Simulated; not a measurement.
This trial cell of Sn₄Se₃ was written down by chemical analogy (I-43d, No. 220). Its size is a guess.

```xyz
14
Lattice="-4.5450 4.5450 4.5450 4.5450 -4.5450 4.5450 4.5450 4.5450 -4.5450" Properties=species:S:1:pos:R:3 pbc="T T T"
Sn    1.6362    6.1812   -1.6362
Sn   -1.6362    1.6362    6.1812
Sn    0.6363    0.6363    0.6363
Sn    6.1812   -1.6362    1.6362
Sn    0.6363   -0.6363    3.9087
Sn    2.9088    2.9088    2.9088
Sn    3.9087    0.6363   -0.6363
Sn   -0.6363    3.9087    0.6363
Se    0.0000    2.2725    3.4087
Se    6.8175    1.1362    0.0000
Se    1.1362    0.0000    6.8175
Se    0.0000    6.8175    1.1362
Se    3.4087    0.0000    2.2725
Se    2.2725    3.4087    0.0000
```

Level of theory: DFT PBE, scalar-relativistic, plane waves, PAW. Cutoff 420 eV, Gaussian smearing, Γ-centred meshes. Cell and atoms relax first on a coarse mesh, the cell is then made exact in the group found at 0.06 to 0.08 Å, and last on a converged mesh; the steps can't lower the symmetry of their start. No spin polarisation.

A guess keeps its type if space group and coordination stay and the shape of the cell changes little (axis ratios within about 15 %, angles within 6°); the volume may change.

Question: Will the relaxed cell still be of the starting type?

Answer: It keeps its type. The symmetry stays I-43d (No. 220). The volume per atom grows by 1.7 %, from 26.8 to 27.3 Å³. The shortest distance goes from 3.02 Å (Sn–Se) to 2.98 Å (Sn–Se). Counting neighbours within 15 % of an atom's shortest distance, the start has Se 8, Sn 6 and the end Se 8, Sn 6.

The last run used a 6×6×6 mesh for its 14-atom cell and Gaussian smearing of 0.10 eV. Symmetry constrained the relaxation, so the result can be a saddle point. Another cell of the same search, in P4/nmm, lies 123 meV/atom lower, so this cell isn't the stable form at this level.

Time and hardware: 3 of the runs behind this (PBE cell relaxation; inputs of 14 atoms) took 92 s to 24 min of wall time each, on one thread of Intel Xeon at 2.5 GHz (Skylake/Cascade Lake). Launch command: `dft run input.yaml --threads 1 --pin off --max-ram 2560MiB --backend cpu --events-out ev --progress --plain --runs-dir out`. The hosts were shared, so the times are rough. The program was a development build.
